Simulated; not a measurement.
Theory: DFT PBE, scalar-relativistic, plane waves, PAW, and for the lanthanide a 4f-in-core norm-conserving potential. All cells share a 690 eV cutoff and Γ-centred k meshes spaced at most about 0.3 Å⁻¹ (about 0.25 or finer for metals, 2π included). No spin polarisation.

Each guess is relaxed in cell and atoms at zero pressure, on a coarse mesh first where it starts far from rest and then on a converged one. The steps can't lower the symmetry of the start, but it can rise. Energies are static (0 K, no zero-point motion).

Two unrelaxed guesses for HoAs₃Pd:

A.

```yaml
crystal:
  lattice:
    - [4.77099, 0.00000, 0.00000]
    - [0.00000, 4.77099, 0.00000]
    - [0.00000, 0.00000, 4.77099]
  atoms:
    - { symbol: Ho, position: [0.50000, 0.50000, 0.50000] }
    - { symbol: As, position: [0.50000, 0.00000, 0.50000] }
    - { symbol: As, position: [0.00000, 0.50000, 0.50000] }
    - { symbol: As, position: [0.50000, 0.50000, 0.00000] }
    - { symbol: Pd, position: [0.00000, 0.00000, 0.00000] }
```

B.

```yaml
crystal:
  lattice:
    - [5.15737, 0.00000, 0.00000]
    - [0.00000, 5.15737, 0.00000]
    - [0.00000, 0.00000, 5.15737]
  atoms:
    - { symbol: Ho, position: [0.00000, 0.00000, 0.00000] }
    - { symbol: As, position: [0.00000, 0.50000, 0.50000] }
    - { symbol: As, position: [0.50000, 0.00000, 0.50000] }
    - { symbol: As, position: [0.50000, 0.50000, 0.00000] }
    - { symbol: Pd, position: [0.50000, 0.50000, 0.50000] }
```

**Question.** Do they relax into the same structure? If not, which is lower?

**Answer.** No. B ends lower, by 0.74 eV/atom. A: Pm-3m at 21.7 Å³/atom → Pm-3m (antiperovskite type) at 30.0 Å³/atom; B: Pm-3m at 27.4 Å³/atom → Pm-3m (antiperovskite type) at 23.2 Å³/atom. Counting As atoms around Ho and Pd (those within 1.25 times the shortest such distance or 1.15 times the sum of covalent radii, 1.27 where that leaves under three; the shortest distance is added where it exceeds 1.18 times the sum of covalent radii), the end of A has Ho 6, Pd 12 from 3.8 Å and the end of B has Ho 12, Pd 6. End of A. Conventional cell: a = 5.316 Å. Ho has 6 As at 2.66 Å; As has 2 Ho at 2.66 Å, 4 Pd at 3.76 Å and 8 As at 3.76 Å; Pd has 12 As at 3.76 Å (long against the sum of covalent radii). End of B. Conventional cell: a = 4.875 Å. Ho is surrounded by 12 As at 3.45 Å; As has 2 Pd at 2.44 Å, 4 Ho at 3.45 Å and 8 As at 3.45 Å; around Pd lie 6 As at 2.44 Å.

Ends held by symmetry can be saddle points.

The lanthanide is trivalent by construction, without f bands, f moments or other valences.
